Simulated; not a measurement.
What relativity does to ScBi

```
Sc Bi
1.0
     0.00000    3.01573    3.01573
     3.01573    0.00000    3.01573
     3.01573    3.01573    0.00000
Sc Bi
1 1
Direct
  0.50000 0.50000 0.50000
  0.00000 0.00000 0.00000
```

The cell comes from a relaxation on PAW files under the same functional, begun from a database entry that needn't be the ground state.

All-electron LAPW under PBE, with a Γ-centred 12×12×12 k mesh, Fermi–Dirac smearing of 0.05 eV, no spin polarisation. The basis error target is 0.5 meV/atom. The same cell is solved at each level of relativity (Schrödinger's equation, the scalar-relativistic one, Dirac's), and each level may then relax the cell.

| level | P at the cell (GPa) | gap (eV) | relaxed V (Å³/atom) |
| --- | --- | --- | --- |
| scalar-relativistic | 0.01 | 0.00 | 27.43 |
| non-relativistic | 2.96 | 0.00 | 28.71 |
| with spin–orbit coupling | ? | 0.00 | 27.32 |

Task: Give the missing entry: row "with spin–orbit coupling", column "P at the cell (GPa)".

Result: -0.23.

Task: Does scalar relativity shrink or swell this crystal?

Result: It shrinks it by 4.5 % in volume against the non-relativistic cell.

Task: How do the Löwdin populations move when relativity is switched off?

Result: Sc 3d 1.83 → 1.93, Bi 6s 1.72 → 1.60 electrons an atom. The projections hold only the shells that the free atoms fill, so charge of other character is partly counted to these shells and partly left out.

Run times: 6 timed runs behind this (inputs of 2 atoms) needed 33 s to 11 min of wall time each (median 66 s), on one thread of Arm Neoverse V1. Launch command: `dft run input.yaml --threads 1 --pin off --max-ram 2048MiB --backend cpu --events-out ev --progress --plain --runs-dir out`. The hosts were shared with other jobs. The program was a development build.
